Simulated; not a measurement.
Below is a relaxed structure of Si₂Sn. The cell was found from a structure generator's guess, not taken from experiment.

All numbers below come from DFT PBE, scalar-relativistic, plane waves, PAW. Cutoff 420 eV, Γ-centred mesh, Gaussian smearing, no spin polarisation.

```cif
data_structure
_symmetry_space_group_name_H-M 'P 1'
_symmetry_Int_Tables_number 1
_cell_length_a 4.1472
_cell_length_b 4.1472
_cell_length_c 10.1985
_cell_angle_alpha 90.000
_cell_angle_beta 90.000
_cell_angle_gamma 120.000
_cell_volume 151.91
loop_
_atom_site_label
_atom_site_type_symbol
_atom_site_fract_x
_atom_site_fract_y
_atom_site_fract_z
_atom_site_occupancy
Si1 Si 0.00000 0.00000 0.38487 1
Si2 Si 0.33333 0.66667 0.03410 1
Si3 Si 0.00000 0.00000 0.61513 1
Si4 Si 0.66667 0.33333 0.96590 1
Sn1 Sn 0.66667 0.33333 0.70794 1
Sn2 Sn 0.33333 0.66667 0.29206 1
```

Formation energies are uncorrected and refer to the elements' standard structures at the same level. The references include grey tin.

Question: What space group does it have?

Answer: P-3m1 (No. 164), with Si and Sn ordered on diamond sites. Conventional cell: a = 4.147 Å, c = 10.199 Å. Si on its first site is surrounded by 1 Si at 2.35 Å and 3 Sn at 2.57 Å; Si on its second site is surrounded by 3 Si at 2.49 Å and 1 Sn at 2.63 Å; around Sn lie 4 Si at 2.57–2.63 Å.

Question: What is its formation energy per atom?

Answer: +0.16 eV/atom. The separate elements lie lower, so it is unstable against them.

Question: Is it a metal?

Answer: There is no gap on the 12×12×4 mesh, but valence and conduction bands overlap by only 0.10 eV, so at this level it is a semimetal.

The last run used a 12×12×4 mesh (in the run's order of axes) for its 6-atom cell and Gaussian smearing of 0.10 eV. The zero gap may come from the functional, which often closes small gaps. Symmetry constrained the relaxation, so the result can be a saddle point. Another cell of Si2Sn relaxed alike, in P-3m1, lies 27 meV/atom lower, so this cell isn't the stable form at this level.

Wall times with 6 atoms in the input, where recorded: PBE single point, 3.9 s; PBE cell relaxation (3 runs), 28 s to 1.8 min each. They ran on one thread of Arm Neoverse V1. Launch command: `dft run input.yaml --threads 1 --pin off --max-ram 2560MiB --backend cpu --events-out ev --progress --plain --runs-dir out`. Each time covers all that its run computed. The hosts were shared with other jobs. The program was a development build.
